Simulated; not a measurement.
# LaAs in the zincblende structure

The computed numbers are results of PBE, scalar-relativistic (no spin polarisation) in a plane-wave PAW code at 420 eV, Γ-centred 10×10×10 mesh, 0.05 eV Gaussian smearing. The datasets are the program's generated set soft_2.

```yaml
crystal:
  lattice:
    - [0.00000, 3.40417, 3.40417]
    - [3.40417, 0.00000, 3.40417]
    - [3.40417, 3.40417, 0.00000]
  atoms:
    - { symbol: La, position: [0.00000, 0.00000, 0.00000] }
    - { symbol: As, position: [0.25000, 0.25000, 0.25000] }
```

This is a trial structure; measured cells of the compound in the Crystallography Open Database are in space group Fm-3m (rock salt).

The cell above was scaled in volume, its shape and atoms being fixed by the lattice's symmetry. Energies are counted from the cell above.

```
V (Å³/atom)  ΔE (meV/atom)  P (GPa)  gap on the mesh (eV)
      37.28           17.0      2.6                  1.41
      37.87            8.8      1.8                  1.42
      38.66            2.1      0.9                  1.44
      39.45            0.0      0.0                  1.46
      40.24              ?        ?                     ?
      41.03            7.7     -1.5                  1.48
      42.21           22.5     -2.5                  1.49
      43.39           43.9     -3.3                  1.46
```

(1) Fill in the withheld row.

(2) What do the points give for the equilibrium volume, the bulk modulus and its pressure derivative (third-order Birch–Murnaghan)?

Answers:

(1) ΔE (meV/atom): 2.0, P (GPa): -0.8, gap on the mesh (eV): 1.47.

(2) V0 = 39.45 Å³/atom, B0 = 42 GPa, B0′ = 3.9.

B0·V0 = 41.7 GPa × 39.45 Å³ = 10.27 eV/atom sets the scale: near the minimum ΔE ≈ ½ B0 V0 x², with x = V/V0 − 1, and a pressure of 0.4 GPa squeezes the volume by about 1 %. At the ends of the curve: x = −5.5 % predicts 15.5 meV/atom and the run gives 17.0; x = +10.0 % predicts 51.3 meV/atom and the run gives 43.9. The lopsidedness is anharmonic: atoms resist being pushed together more than being pulled apart.

Semilocal functionals underestimate band gaps, commonly by a third or more. Scalar-relativistic only: spin–orbit splittings of the heavy atoms' levels are missing.

Run times: 8 of the runs behind this (PBE single point; inputs of 2 atoms) took 2.7 to 20 s of wall time each (median 3 s), on 2 threads of Arm Neoverse V2. Launch command: `dft run input.yaml --threads 2 --pin off --max-ram 2662MiB --backend cpu --events-out ev --progress --plain --runs-dir out`. The hosts were shared, so the times are rough. The program was a development build.
